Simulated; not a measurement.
**AlGa3P4: the cell at several levels of theory**

Aim: relax an ordered 8-atom cell of AlGa3P4 on the zincblende lattice (Amm2) with PBE and r2SCAN and see how far the functionals disagree on the cell. This is a trial cell built on a prototype, not taken from a measured structure, and it needn't be the compound's ground state.

The runs shown are made with an electronic-structure code. PAW datasets, plane waves, zero pressure. No spin polarisation. The prototype was imposed, so other structures may be more stable.

**1. Starting point**

This is the cell as the run starts from it, not yet at rest; its lengths are not the crystal's.

It is orthorhombic, Amm2 (No. 38); conventional cell a = 3.672 Å, b = 7.345 Å, c = 10.387 Å, 17.51 Å³ an atom. Al has 4 P at 2.25 Å; Ga has 4 P at 2.25 Å; P has 2 Al at 2.25 Å and 2 Ga at 2.25 Å; P has 1 Al at 2.25 Å and 3 Ga at 2.25 Å.

Coordinates:

```
Al Ga P
1.0
     3.67228    0.00000    0.00000
     0.00000    3.67228    5.19338
     0.00000   -3.67228    5.19338
Al Ga P
1 3 4
Cartesian
  0.0000 0.0000 0.0000
  1.8361 -1.8361 2.5967
  1.8361 1.8361 2.5967
  0.0000 0.0000 5.1934
  1.8361 0.0000 1.2983
  0.0000 -1.8361 3.8950
  0.0000 1.8361 3.8950
  1.8361 0.0000 6.4917
```

**2. Relaxation with PBE**

input.yaml

```yaml
crystal:
  lattice:
    - [3.6722750224, 0.0, 0.0]
    - [0.0, 3.6722750224, 5.1933811414]
    - [0.0, -3.6722750224, 5.1933811414]
  atoms:
    - { symbol: Al, position: [0.0, 0.0, 0.0] }
    - { symbol: Ga, position: [0.5, 0.0, 0.5] }
    - { symbol: Ga, position: [0.5, 0.5, 0.0] }
    - { symbol: Ga, position: [0.0, 0.5, 0.5] }
    - { symbol: P, position: [0.5, 0.125, 0.125] }
    - { symbol: P, position: [0.0, 0.125, 0.625] }
    - { symbol: P, position: [0.0, 0.625, 0.125] }
    - { symbol: P, position: [0.5, 0.625, 0.625] }
kpoints:
  mp_grid: { grid: [6, 4, 4] }
hamiltonian:
  xc: pbe
scf:
  occupations: { method: fermi_dirac, width: 0.02 }
relax:
  f_tol: 0.005
  cell: {}
```

Started as:

```bash
> dft run input.yaml --threads 4 --pin off --max-ram 6451MiB --backend cpu --events-out ev --progress --plain --runs-dir out
```

Further steps of the session: Relaxing with r2SCAN.

Before running it: what results should come out? Wanted: for each run, a; b; c; volume; space group; SCF geometries.

As calculated:

```
 level  a (Å)  b (Å)   c (Å)  volume (Å³/atom)  space group  SCF geometries
   PBE  3.897  7.789  11.005            20.878         Amm2               8
r2SCAN  3.862  7.721  10.910            20.333         Amm2               4
```

**Reading.** From the start to the first minimum the volume moved by +19.2 %. The volume runs from r2SCAN (least) to PBE (most), a spread of 2.7 %, or 0.9 % in length if all axes shared it alike.

Wall time of the runs with 8 atoms in the input: PBE relaxation, 23 s; r2SCAN relaxation, 24 s. They ran on 4 threads of Intel Xeon at 2.6 GHz (Ice Lake). The times give a sense of scale, and aren't a controlled comparison. The hosts were shared, so the times are rough. The program was a development build.
